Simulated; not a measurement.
RbBr (CsCl type), relaxed with r2SCAN: it is cubic, Pm-3m (No. 221); a = 4.128 Å in the conventional setting, 35.17 Å³ an atom. Rb is surrounded by 8 Br at 3.57 Å; Br is surrounded by 8 Rb at 3.57 Å. The cell was then strained (x, y and z are the cube axes), with the atoms relaxed again; stress is positive in compression. Values at 0 K without nuclear motion; spin polarisation is off, and the phase may be a hypothetical one.

- Uniaxial -0.84 % along z, other directions held: r2SCAN's stress changes by +0.32 GPa along the strain and +0.06 GPa across it.
- Isotropic +1.76 % on every length: the pressure changes by -0.79 GPa, and the HSE06 gap (M → Γ) goes from 5.258 to 5.072 eV.
- Epitaxial strain of +0.88 % in the (001) plane: the free normal strain is -0.31 % and the in-plane stress changes by -0.36 GPa.

**Question.** Estimate C₁₁, C₁₂ and the bulk modulus from the uniaxial step.

**Answer.** With compression positive, C₁₁ ≈ −Δσ∥/ε = (-0.32)/(-0.0084) = 38 GPa and C₁₂ ≈ (-0.06)/(-0.0084) = 7 GPa; B = (C₁₁ + 2C₁₂)/3 = 17 GPa. A one-sided step carries third-order terms: it reads high by some per cent.

**Question.** What bulk modulus does the isotropic step give?

**Answer.** Δ ln V = 3 ln(1.0176) = +0.0523, so B ≈ −ΔP/Δ ln V = 15 GPa, against 17 GPa from C₁₁ and C₁₂; one-sided steps of finite size carry third-order terms.

**Question.** Give the volume deformation potential of that gap and its pressure coefficient.

**Answer.** a_V = ΔE_g/Δ ln V = (-0.186)/(+0.0523) = -3.55 eV; dE_g/dP = −a_V/B = +235 meV/GPa, with HSE06's gap and r2SCAN's modulus.

**Question.** What do the film's normal strain and stress say about the elastic constants?

**Answer.** ε⊥/ε∥ = (-0.0031)/(+0.0088) = -0.35, which linear elasticity sets to −2C₁₂/C₁₁ = -0.38 from the uniaxial step. The biaxial modulus is M = −Δσ/ε∥ = 41 GPa (C₁₁ + C₁₂ − 2C₁₂²/C₁₁ = 43 GPa).

**Question.** How much elastic energy does the film store, with 35.17 Å³ an atom?

**Answer.** u = M ε∥² = −Δσ ε∥ = +0.36 × (+0.0088) = 0.0032 GPa, and 1 GPa Å³ is 6.2415 meV: 0.70 meV an atom. The total energies of the two runs differ by 0.70 meV an atom.

The runs are scalar-relativistic, without spin-orbit coupling.

The meshes of the hybrids are coarse, so their gaps aren't converged to the digits shown.

Run times: 10 timed runs behind this (inputs of 2 atoms) took 1.5 s to 2 min of wall time each (median 12 s), on 2 to 4 threads of Arm Neoverse V1 (where recorded). Of these: r2SCAN single point (4 runs), 1.5 to 11 s each on 2 to 4 threads; r2SCAN relaxation, 42 s on 2 threads; HSE06 single point (2 runs), 12 s to 2 min each on 2 to 4 threads. Launch command of the longest: `dft run input.yaml --threads 2 --pin off --max-ram 2211MiB --backend cpu --events-out ev --progress --plain --runs-dir out`. Each time covers all that its run computed. Some hosts were shared, and the program was a development build.
